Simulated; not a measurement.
# Competing defect configurations in cubic perovskite KMgF3, charge 0

Calculated with an electronic-structure code (density functional theory, PAW, plane waves); no spin–orbit coupling unless a column names it. Supercell K8F25Mg8, charge 0, a = 7.983 Å, b = 7.983 Å, c = 7.983 Å, α = 90.00°, β = 90.00°, γ = 90.00°, the single k point (¼, ¼, ¼) without its symmetry partners. All starts hold the same atoms, so total energies compare directly. Each was relaxed with PBEsol in a fixed cell; other functionals are single points on PBEsol atoms.

Starts (places in fractions of the cell):
- start 1: F started on a Mg site and Mg started in the widest void, 2.82 Å apart on the ideal sites at (0.250, 0.250, 0.250; 0.500, 0.250, 0.500)
- start 2: F started midway between two neighbours at (0.375, 0.375, 0.500)
- start 3: F started at a second open point at (0.250, 0.500, 0.500)
- start 4: an added F started as a split pair with a F atom at (0.250, 0.250, 0.500)
- start 5: F started in the widest void at (0.500, 0.750, 0.500)
- start 6: an added F started as a split pair with a Mg atom at (0.250, 0.250, 0.250)

Q: Which start is likely to end lowest, and by about how much?

A: PBEsol: start 3, start 4, start 6 (one structure), by 0.01 eV over the next; HSE06: start 2, by 0.00 eV over the next.

```
  start  PBEsol energy above the lowest (eV)  HSE06 energy above the lowest (eV)  moment (μB; PBEsol, HSE06)      nearest atoms at the end (Å)
start 1                                 0.06                                0.00                    1.0; 1.0   F 1.93, Mg 1.97, F 2.16, K 2.42
start 2                                 0.01                                0.00                    1.0; 1.0   F 1.94, Mg 1.95, F 2.28, K 2.46
start 3                                 0.00                                0.04                    1.0; 1.0  Mg 1.96, F 2.01, Mg 2.29, F 2.42
start 4                                 0.00                                0.05                    1.0; 1.0   Mg 1.95, F 2.02, F 2.07, K 2.41
start 5                                 0.06                                0.04                    1.0; 1.0   Mg 1.96, F 1.97, F 2.08, K 2.42
start 6                                 0.00                                0.05                    1.0; 1.0   Mg 1.95, F 2.04, F 2.05, K 2.41
```

The functionals order the lowest ends differently, within small differences. The two lowest structures lie within 0.01 eV by HSE06, inside the errors of such a cell. In start 1, start 3 an atom moved over 1.2 Å, so the end is another structure than the start's name says.

Nearest atoms count from the first placed atom, else from the first vacant site. Each end is a point of small forces, not tested as a minimum, and a lower structure may exist that no start reached. The ideal cubic host may itself distort, and open points of one kind can be equal by symmetry.

Wall time of the runs with 41 atoms in the input: PBEsol relaxation (6 runs), 24 s to 3.4 min each; HSE06 single point (6 runs), 76 s to 3.5 min each. They ran on 8 threads of various AMD EPYC and Intel Xeon processors. Launch command: `dft run in.yaml --threads 8 --pin off --max-ram 13300MiB --runs-dir r --events-out ev --progress --plain`. The times give a sense of scale, and aren't a controlled comparison. The machines were shared with other jobs. The program was a development build.
